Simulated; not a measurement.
**Cl started on an O site next to a Ti vacancy in rutile TiO2, 71 atoms, charge −1**

The calculation used an electronic-structure code, DFT, PBEsol, PAW, plane waves.

Command:

```sh
dft run in.yaml --threads 8 --pin off --max-ram 118750MiB --runs-dir r --events-out ev --progress --plain --backend cuda --devices 0, --max-vram 170GiB
```

The input less its lattice and atoms (starting moments on atoms near the defect: 2 μB in all):

```yaml
crystal:
  symmetry: { detect: false }
kpoints:
  mp_grid: { grid: [1, 1, 1], shift: [0.25, 0.25, 0.25] }
hamiltonian:
  xc: pbesol
total_charge: -1
magnetization:
  spin_polarized: true
scf:
  occupations: { method: fermi_dirac, width: 0.01 }
relax:
  f_tol: 0.03
  max_steps: 80
  escape_saddle: false
  adjacent_minimum: "off"
output:
  forces: true
  eigenvalues: true
  populations: true
  charged_corrections: { epsilon: 100 }
```

Start:

```
Ti O Cl
1.0
     9.18283    0.00000    0.00000
     0.00000    9.18283    0.00000
     0.00000    0.00000    8.81661
Ti O Cl
23 47 1
Direct
  0.99964 0.00436 0.00010
  0.99997 0.00265 0.33167
  0.00004 0.00052 0.66263
  0.99967 0.49570 0.99882
  0.00084 0.49950 0.33079
  0.99713 0.49748 0.66527
  0.49935 0.99847 0.00044
  0.49593 0.99740 0.33270
  0.50346 0.99479 0.66849
  0.50098 0.49752 0.00256
  0.49790 0.50469 0.66308
  0.24891 0.24723 0.16891
  0.25198 0.25028 0.50151
  0.24779 0.24990 0.83447
  0.24835 0.74843 0.16713
  0.24835 0.74846 0.49836
  0.24909 0.75041 0.83162
  0.75084 0.25233 0.16606
  0.75074 0.25289 0.49915
  0.74826 0.25182 0.83506
  0.74966 0.75040 0.16456
  0.75315 0.74942 0.49795
  0.75096 0.74879 0.83271
  0.15351 0.15384 0.99879
  0.15654 0.14883 0.33267
  0.15290 0.15087 0.66602
  0.15321 0.65247 0.00120
  0.15371 0.65026 0.33610
  0.15121 0.64948 0.66854
  0.64863 0.15125 0.00019
  0.64706 0.15089 0.33370
  0.65114 0.15384 0.66336
  0.65283 0.64750 0.99724
  0.65253 0.65155 0.33063
  0.65179 0.65095 0.66906
  0.34907 0.34718 0.99808
  0.34900 0.34349 0.33589
  0.34703 0.34898 0.66690
  0.34945 0.84918 0.00141
  0.34862 0.84898 0.33343
  0.34749 0.84856 0.66781
  0.84933 0.34534 0.00288
  0.84657 0.34997 0.33369
  0.84296 0.34654 0.66683
  0.85007 0.84497 0.99491
  0.84989 0.84609 0.33615
  0.84759 0.84358 0.66973
  0.09908 0.39906 0.16238
  0.09882 0.40175 0.49647
  0.09822 0.40271 0.83532
  0.09863 0.90047 0.16725
  0.09895 0.90261 0.49680
  0.10036 0.89941 0.83069
  0.59753 0.40390 0.16929
  0.59678 0.40451 0.83459
  0.59766 0.90367 0.16175
  0.59253 0.89932 0.50165
  0.59834 0.90449 0.83253
  0.40055 0.09968 0.16679
  0.40508 0.09885 0.50354
  0.40259 0.09921 0.83405
  0.40145 0.60139 0.16550
  0.40359 0.60055 0.50141
  0.40504 0.59838 0.83231
  0.89911 0.09624 0.16769
  0.90746 0.10106 0.49574
  0.90343 0.09556 0.83228
  0.90525 0.59765 0.16520
  0.90351 0.59969 0.49667
  0.90432 0.59888 0.83505
  0.59831 0.40355 0.49647
```

Steps:

```csv
step,energy less the first (eV),largest force component (eV/Å)
start,0.000,6.105
1,-3.014,2.558
2,-4.431,1.534
3,-4.631,0.276
4,-4.694,0.137
5,-4.706,0.057
6,-4.707,0.044
7,-4.707,0.026
```

End:

```
Ti O Cl
1.0
     9.18283    0.00000    0.00000
     0.00000    9.18283    0.00000
     0.00000    0.00000    8.81661
Ti O Cl
23 47 1
Direct
  0.99147 0.00895 0.00041
  0.01395 0.98586 0.32818
  0.00630 0.99657 0.66972
  0.99999 0.49565 0.99903
  0.99987 0.49733 0.33210
  0.99990 0.50783 0.66544
  0.50425 0.99896 0.99904
  0.50234 0.00070 0.33315
  0.49155 0.99952 0.66601
  0.50104 0.49889 0.02114
  0.48722 0.51678 0.68064
  0.25556 0.25080 0.17039
  0.25208 0.25722 0.49454
  0.24766 0.24902 0.83326
  0.25702 0.74156 0.16817
  0.25602 0.74517 0.49742
  0.24491 0.75405 0.83915
  0.74952 0.25028 0.16856
  0.77117 0.23171 0.50609
  0.73991 0.25811 0.83245
  0.74614 0.74211 0.17077
  0.74513 0.74961 0.49466
  0.75393 0.75454 0.83317
  0.14998 0.15235 0.99731
  0.15188 0.14677 0.33386
  0.15264 0.15012 0.66872
  0.14657 0.65392 0.99893
  0.15072 0.65155 0.33341
  0.14439 0.65562 0.67037
  0.65688 0.14446 0.99648
  0.65829 0.14373 0.33208
  0.65461 0.15051 0.66396
  0.65197 0.65202 0.99939
  0.65472 0.66345 0.33423
  0.65020 0.65322 0.66845
  0.34816 0.34756 0.99951
  0.33416 0.34515 0.33129
  0.34671 0.35013 0.66753
  0.34608 0.85235 0.99889
  0.34819 0.84898 0.33321
  0.34386 0.85577 0.67024
  0.85520 0.34230 0.99543
  0.85772 0.34076 0.33191
  0.84986 0.34528 0.66518
  0.84767 0.84911 0.99800
  0.85231 0.84730 0.33306
  0.84988 0.84767 0.66853
  0.09800 0.40268 0.16480
  0.09686 0.40267 0.50233
  0.09944 0.40395 0.83144
  0.09870 0.90094 0.15997
  0.09947 0.89949 0.50251
  0.09741 0.90190 0.83487
  0.61323 0.39061 0.14577
  0.59762 0.40108 0.83164
  0.59723 0.90095 0.16556
  0.59717 0.90301 0.50185
  0.59599 0.90122 0.83109
  0.40535 0.09897 0.16641
  0.40394 0.09979 0.49799
  0.40476 0.10146 0.83408
  0.39605 0.60481 0.15448
  0.38960 0.60846 0.52651
  0.39711 0.60340 0.84112
  0.90480 0.09450 0.16862
  0.90863 0.09058 0.49778
  0.90222 0.09708 0.82924
  0.89989 0.59394 0.16639
  0.90025 0.59578 0.49817
  0.89820 0.59491 0.83363
  0.59021 0.40714 0.46095
```

The calculation finished and met its thresholds.

Time: 13 s of wall time on one NVIDIA GB200 with 8 processor threads, on a host shared with other runs; peak host memory 2 GiB.

**Question.** How much energy did the relaxation gain, and which atom moved most?

**Answer.** 4.71 eV in 7 steps, from a start with small random displacements; atom 71 (Cl) moved 0.32 Å, the median atom 0.06 Å (drift of the whole cell removed).

The moment started at 2 μB and ended at 0.0 μB; no other spin state is shown. The program warned that the state may not be the lowest. The one k point has no symmetry partners, which can distort the end along one axis.
